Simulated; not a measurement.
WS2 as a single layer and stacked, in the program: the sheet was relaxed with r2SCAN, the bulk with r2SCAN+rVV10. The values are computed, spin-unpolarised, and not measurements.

2H monolayer:
```xyz
3
Lattice="3.1803 0.0000 0.0000 -1.5902 2.7542 0.0000 0.0000 0.0000 30.8326" Properties=species:S:1:pos:R:3 pbc="T T F"
W     0.0000    1.8362    9.0000
S     1.5902    0.9181   10.5596
S     1.5902    0.9181    7.4404
```
The sheet repeats along a and b alone.

2H-MoS2 type:
Space group P6_3/mmc (No. 194). a = 3.170 Å, b = 3.170 Å, c = 12.491 Å, α = 90.00°, β = 90.00°, γ = 120.00°

| atom | site | symmetry | x | y | z |
| --- | --- | --- | --- | --- | --- |
| W | 2c | -6m2 | 0.3333 | 0.6667 | 0.2500 |
| S | 4f | 3m. | 0.6667 | 0.3333 | 0.3751 |

3R-MoS2 type:
Space group R3m:H (No. 160). a = 3.172 Å, b = 3.172 Å, c = 18.712 Å, α = 90.00°, β = 90.00°, γ = 120.00°

| atom | site | symmetry | x | y | z |
| --- | --- | --- | --- | --- | --- |
| W | 3a | 3m | 0.0000 | 0.0000 | 0.0000 |
| S | 3a | 3m | 0.3333 | 0.6667 | 0.2499 |
| S | 3a | 3m | 0.6667 | 0.3333 | 0.0835 |

Bulk gaps (eV; d direct, i indirect): 2H-MoS2 type: PBE 1.05 i (Γ → K–Γ (0.50)), r2SCAN 1.15 i (Γ → K–Γ (0.48)), HSE06 1.57 i (Γ → K–Γ (0.48)), PBE0 2.23 i (Γ → K–Γ (0.48)); 3R-MoS2 type: PBE 1.07 i (T → Γ–S₀ (0.50)), r2SCAN 1.18 i (T → Γ–S₀ (0.52)), HSE06 1.60 i (T → Γ–S₀ (0.52)), PBE0 2.26 i (T → Γ–S₀ (0.52)).

Question: What happens to the gap in the single layer?

Answer: PBE 1.81 d (K), r2SCAN 1.90 i (Γ → K), HSE06 2.29 d (K), PBE0 2.95 d (K) eV. With PBE that is +0.76 eV against 2H-MoS2 type. With r2SCAN that is +0.75 eV against 2H-MoS2 type. With HSE06 that is +0.72 eV against 2H-MoS2 type. With PBE0 that is +0.72 eV against 2H-MoS2 type.

Question: How does the in-plane lattice length compare?

Answer: 3.180 Å in the sheet, 3.170 Å in 2H-MoS2 type, 3.172 Å in 3R-MoS2 type (the functionals differ).

No spin-orbit coupling is included; it can move band edges with weight on the heavy atoms by tenths of an eV.

Where an edge lies off the special points, it is a point of the mesh or the k point where a search put PBE's edge or least direct gap, reused for the other functionals, whose own edges may lie a little apart; PBE's own value is read along its path and can be a few hundredths of an eV high.

The meshes of the hybrids are coarse, so their gaps aren't converged to the digits shown.

Timing: 20 timed runs behind this (inputs of 3 to 6 atoms) took 3.1 s to 1.8 min of wall time each (median 42 s), on 4 threads of various Arm Neoverse and Intel Xeon processors. For example: PBE band structure (3 runs, 3 to 6 atoms), 3.1 to 8.2 s each; r2SCAN single point (3 runs, 3 to 6 atoms), 6.3 to 16 s each; r2SCAN relaxation (3 atoms), 41 s; PBE relaxation (3 atoms), 45 s; PBE0 single point (3 runs, 3 to 6 atoms), 63 s to 1.8 min each; HSE06 single point (3 runs, 3 to 6 atoms), 63 s to 1.8 min each. Launch command: `dft run input.yaml --threads 4 --pin off --max-ram 7372MiB --backend cpu --events-out ev --progress --plain --runs-dir out`. This isn't a like-for-like benchmark. The hosts were shared, and the program was a development build.
